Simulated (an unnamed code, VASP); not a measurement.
Ni: VASP beside the unnamed code

```
Ni
1.0
     0.00000    2.50063    2.50063
     2.50063    0.00000    2.50063
     2.50063    2.50063    0.00000
Ni
2
Direct
  0.12500 0.12500 0.12500
  0.87500 0.87500 0.87500
```

Alike in both runs: task single point; functional LDA; k mesh 12 × 12 × 12; occupations fermi-dirac, width 0.1 eV; no spin polarisation.

|  | VASP | unnamed code |
| --- | --- | --- |
| version | VASP 6.6.1 | unnamed code |
| potentials or method | VASP PAW LDA potentials, release 64 (Ni) | plane waves (420 eV) with PAW, scalar-relativistic |
| plane-wave cutoff (eV) | 520 | 420 |
| valence electrons in the cell | 20 | 36 |

VASP gave:

- pressure (GPa): -4.4

Task: Which values does the unnamed code return?

Result: Pressure (GPa): -4.3.

The two sets of potentials don't hold the same shells in valence. The unnamed code warned: «pseudo_functional_mismatch».

Caveats: the run has no spin polarisation. Spin polarisation is off, so any magnetic state and its effect on volume and gap are missing.

Time and hardware:

|  | VASP | unnamed code |
| --- | --- | --- |
| wall time | not given | 1.3 s |
| run on | 1 core | 2 threads |
| processor | Intel Xeon 6975P-C (Granite Rapids) | Intel Xeon 6975P-C (Granite Rapids) |
| launch command | `mpirun -np 1 vasp_std > vasp.out` | `dft run input.yaml --threads 2 --pin off --max-ram 5120MiB --backend cpu --events-out ev --progress --plain --runs-dir out` |

Each run was timed once on a host shared with other jobs, which can slow it. A time includes anything else that the run computed. The unnamed code was a development build.
